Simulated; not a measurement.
MgCl2 (CdI2 type): gap against strain (epitaxial in the xy plane)

MgCl2, CdI2 type, relaxed with r2SCAN+rVV10 in a plane-wave code, then strained (epitaxial in the xy plane; changes of length per length, axes as in the cell below) with the atoms relaxed again within the symmetry that is left. The symmetry is P-3m1 (No. 164, trigonal); conventional cell a = 3.622 Å, c = 5.829 Å, 22.08 Å³ an atom. Mg has 6 Cl at 2.50 Å; Cl has 3 Mg at 2.50 Å. The cell comes from a prototype generator: it can be a known phase or a hypothetical one. Spin polarisation is off.

```
CELL_PARAMETERS angstrom
3.62230 0.00000 0.00000
-1.81115 3.13701 0.00000
0.00000 0.00000 5.82913
ATOMIC_POSITIONS crystal
Mg 0.00000 0.00000 0.00000
Cl 0.33333 0.66667 0.23475
Cl 0.66667 0.33333 0.76525
```

Gaps are the least over each mesh (PBE 12×12×4, r2SCAN 12×12×4, HSE06 6×6×4 when unstrained) and the special points, which keep their unstrained names.

```
strain (%)  free normal strain (%)  gap, PBE (eV)  gap, r2SCAN (eV)  gap, HSE06 (eV)    edges, HSE06
     -3.12                   +1.86          6.007             6.889            7.417               Γ
      -2.5                   +1.50          5.928             6.805            7.341  Γ–K (0.06) → Γ
       0.0                    0.00          5.554             6.408            6.951               Γ
```

Q: Estimate the row for a strain of -1.5 %.

A:
```
strain (%)  free normal strain (%)  gap, PBE (eV)  gap, r2SCAN (eV)  gap, HSE06 (eV)  edges, HSE06
      -1.5                   +0.75          5.773             6.641            7.180             Γ
```

Where an edge lies off the special points, it is a point of the mesh or the k point where a search put PBE's edge or least direct gap, reused for the other functionals, whose own edges may lie a little apart.

The meshes of the hybrids are coarse, so their gaps aren't converged to the digits shown.

Wall time of the runs with 3 atoms in the input: PBE single point (4 runs), 1.2 to 2.1 s each; r2SCAN single point (4 runs), 3.1 to 5.3 s each; HSE06 single point (4 runs), 23 to 40 s each. They ran on 2 to 4 threads of Arm Neoverse V1 (where recorded). Launch command of the longest: `dft run input.yaml --threads 2 --pin off --max-ram 2211MiB --backend cpu --events-out ev --progress --plain --runs-dir out`. This isn't a like-for-like benchmark. Some hosts were shared with other jobs. The program was a development build.
